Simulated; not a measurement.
**CsB₇ and its competing phases**

The calculation used DFT PBE, scalar-relativistic, plane waves, PAW. Settings: cutoff 420 eV, Γ-centred meshes spaced at most about 0.3 Å⁻¹, and about 0.25 Å⁻¹ or finer for metals (2π included), Gaussian smearing. No spin polarisation.

Formation energies are uncorrected and refer to the elements' standard structures at the same level.

These are static total energies at zero pressure.

The only competitors are the elements: no database compound of this system was among the rivals.

The candidate was reached from: Si7Ge type (P-43m).

```xyz
8
Lattice="4.4412 0.0000 0.0000 0.0000 4.4412 0.0000 0.0000 0.0000 4.4412" Properties=species:S:1:pos:R:3 pbc="T T T"
Cs    0.0000    0.0000    0.0000
B     1.5827    1.5827    1.5827
B     0.0000    2.2206    2.2206
B     2.2206    2.2206    0.0000
B     2.2206    0.0000    2.2206
B     2.8585    1.5827    2.8585
B     2.8585    2.8585    1.5827
B     1.5827    2.8585    2.8585
```

Question: Where does it stand against these competitors?

Answer: Not stable. Its formation energy is 0.517 eV/atom. The lowest competing mixture at this composition is this:

| phase | space group | source | share of atoms | ΔE_f (eV/atom) |
| --- | --- | --- | --- | --- |
| Cs | - | element | 0.1250 | -0.0025 |
| B | - | element | 0.8750 | 0.000 |

The lowest database cell of Cs (-0.0025) lies slightly below the reference, hence the non-zero entry.

The mixture lies at 0.000 eV/atom, and the candidate lies 0.52 eV/atom above it. The candidate matches no cell in the subsets of the Crystallography Open Database and the Materials Project at hand. A phase this far over the hull is unlikely to be made. It holds B–B bonds in all directions (shortest 1.80 Å).
